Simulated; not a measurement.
**Notes on Ba3In2Br2O5**

```
CELL_PARAMETERS angstrom
-0.10057 4.07488 -0.03381
4.32161 -0.10057 0.00753
2.08763 2.08989 -12.96215
ATOMIC_POSITIONS crystal
Ba 0.46993 0.49660 0.00309
Ba 0.34435 0.33041 0.30988
Ba 0.64750 0.63545 0.69726
In 0.07816 0.08478 0.83875
In 0.93419 0.93510 0.15185
Br 0.22780 0.20761 0.58376
Br 0.78683 0.78618 0.41371
O 0.61519 0.07700 0.82210
O 0.13462 0.57999 0.81949
O 0.40706 0.92519 0.17174
O 0.90064 0.42040 0.17852
O 0.98992 0.98694 0.99942
```

Level: r2SCAN, no spin polarisation; 500 eV; 5×4×2 (shifted by 0.5, 0.5, 0 steps) mesh; fermi-dirac occupations (width 0.0162 eV); the program, fixed geometry.

Problem. Which atom feels the largest force, and which way?

Solution. The largest is on O8: 2.65 eV/Å, components (0.02, -2.63, 0.34). It makes 179° with the line to a nearest neighbour, In4 at 1.93 Å, pointing away from it.

Problem. Metal or insulator? Give the gap.

Solution. The gap on the k mesh is 3.01 eV; the mesh may miss the band edges, so the true gap of this level can be smaller.

Problem. Is it stable against the elements?

Solution. -2.33 eV an atom against the elements' usual phases (free molecules for gases, crystals otherwise, with no correction for O₂ or N₂), so it is bound against them; other compounds may still compete. Relaxing would lower it.

Problem. What does the stress say?

Solution. The pressure is 6.2 GPa (compression positive), so with the atoms held at these fractions the cell would first expand; the forces are large, so a full relaxation may end otherwise. The principal stresses 1.6, 4.8, 12.3 GPa differ, so its shape would change too.

Origin: a strained cell with displaced atoms, so it need not be a known compound. Caveats: an odd or shifted mesh can miss the band edges, so this level's true gap may be smaller; atoms or cell far from equilibrium.

Run time: the run behind this (12 atoms in its input) took 3.5 min on 2 threads (processor not recorded). Command: `dft run input.yaml --threads 2 --pin off --max-ram 2560MiB --backend cpu --events-out ev --progress --plain --runs-dir out`. The program was a development build.
